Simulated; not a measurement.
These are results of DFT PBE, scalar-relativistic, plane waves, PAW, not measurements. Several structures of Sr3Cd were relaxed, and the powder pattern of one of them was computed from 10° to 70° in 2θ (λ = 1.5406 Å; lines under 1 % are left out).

Cu Kα1 powder pattern (kinematic, no thermal factors).
2θ (°) (relative intensity): 15.93 (1), 22.61 (1), 27.78 (100), 32.18 (51), 46.16 (37), 54.73 (44), 57.38 (13), 67.33 (6)

Problem. Which structure gives it?
A.

Space group Pm-3m (No. 221). a = 5.558 Å, b = 5.558 Å, c = 5.558 Å, α = 90.00°, β = 90.00°, γ = 90.00°
```
atom  site  symmetry       x       y       z
  Sr    3c    4/mm.m  0.0000  0.5000  0.5000
  Cd    1a      m-3m  0.0000  0.0000  0.0000
```

B.

Space group R-3c:H (No. 167). a = 7.931 Å, b = 7.931 Å, c = 22.386 Å, α = 90.00°, β = 90.00°, γ = 120.00°
```json
{"atom": "Sr", "site": "18e", "symmetry": ".2", "x": "0.3196", "y": "0.0000", "z": "0.2500"}
{"atom": "Cd", "site": "6b", "symmetry": "-3.", "x": "0.0000", "y": "0.0000", "z": "0.0000"}
```

C.

Space group Fm-3m (No. 225). a = 8.744 Å, b = 8.744 Å, c = 8.744 Å, α = 90.00°, β = 90.00°, γ = 90.00°
```csv
atom,site,symmetry,x,y,z
Sr,4b,m-3m,0.5000,0.0000,0.0000
Sr,8c,-43m,0.2500,0.7500,0.7500
Cd,4a,m-3m,0.0000,0.0000,0.0000
```

Solution. A. Its strongest line, at 2θ = 27.78°, has d = λ/(2 sin θ) = 3.209 Å and is the (1 1 1) reflection of the conventional Pm-3m cell with a = 5.558 Å. The others have their strongest lines at 25.4° (B); 28.9° (C).

The cells needn't be stable.
